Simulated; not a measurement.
**InGaN2: the cell at several levels of theory**

Aim: relax an ordered 4-atom cell of InGaN2 on the wurtzite lattice (P3m1) with PBE and r2SCAN and see how far the functionals disagree on the cell. This is a trial cell built on a prototype, not taken from a measured structure, and it needn't be the compound's ground state.

The runs shown are made with an electronic-structure code. PAW datasets, plane waves, zero pressure. Note: simulated data, non-magnetic, for a generated structure that need not be the stable one.

## Step 1: The structure to begin with

This is the cell as the run starts from it, not yet at rest; its lengths are not the crystal's.

Space group P3m1 (No. 156), trigonal; conventional cell a = 3.132 Å, c = 5.115 Å, 10.86 Å³ an atom. Near Ga stand 4 N at 1.92 Å; near In stand 4 N at 1.92 Å; near N stand 3 In at 1.92 Å and 1 Ga at 1.92 Å; near N stand 3 Ga at 1.92 Å and 1 In at 1.92 Å.

The structure in full:

```cif
data_structure
_symmetry_space_group_name_H-M 'P 1'
_symmetry_Int_Tables_number 1
_cell_length_a 3.1320
_cell_length_b 3.1320
_cell_length_c 5.1146
_cell_angle_alpha 90.000
_cell_angle_beta 90.000
_cell_angle_gamma 120.000
_cell_volume 43.45
loop_
_atom_site_label
_atom_site_type_symbol
_atom_site_fract_x
_atom_site_fract_y
_atom_site_fract_z
_atom_site_occupancy
Ga1 Ga 0.33333 0.66667 0.00000 1
In1 In 0.66667 0.33333 0.50000 1
N1 N 0.33333 0.66667 0.37500 1
N2 N 0.66667 0.33333 0.87500 1
```

## Step 2: Relaxation with PBE

File input.yaml:

```yaml
crystal:
  lattice:
    - [3.1319992348, 0.0, 0.0]
    - [-1.5659996174, 2.712390902, 0.0]
    - [0.0, 0.0, 5.1145547504]
  atoms:
    - { symbol: Ga, position: [0.3333333333, 0.6666666667, 0.0] }
    - { symbol: In, position: [0.6666666667, 0.3333333333, 0.5] }
    - { symbol: "N", position: [0.3333333333, 0.6666666667, 0.375] }
    - { symbol: "N", position: [0.6666666667, 0.3333333333, 0.875] }
kpoints:
  mp_grid: { grid: [12, 12, 4] }
hamiltonian:
  xc: pbe
scf:
  occupations: { method: fermi_dirac, width: 0.02 }
relax:
  f_tol: 0.005
  cell: {}
output:
  write_density: true
  write_potential: true
  elf: true
  volumetric_format: npy
```

On the command line:

```console
$ dft run input.yaml --threads 2 --pin off --max-ram 2211MiB --backend cpu --events-out ev --progress --plain --runs-dir out
```

After this run come: Relaxing with r2SCAN.

Q: Predict the outcome of this session. Wanted: for each run, a; c; volume; space group; SCF geometries.

As calculated:

```
 level  a (Å)  c (Å)  volume (Å³/atom)  space group  SCF geometries
   PBE  3.396  5.561            13.882         P3m1              11
r2SCAN  3.359  5.505            13.450         P3m1               6
```

What this shows: The first relaxation changed the volume by +27.8 % from the start. r2SCAN gives the smallest cell and PBE the largest; they differ by 3.2 % in volume, a mean of 1.1 % in length.

Wall time of the runs with 4 atoms in the input: PBE relaxation, 56 s; r2SCAN relaxation, 63 s. They ran on 2 threads of Intel Xeon Platinum 8375C (Ice Lake). The times give a sense of scale, and aren't a controlled comparison. The hosts were shared, so the times are rough. The program was a development build.
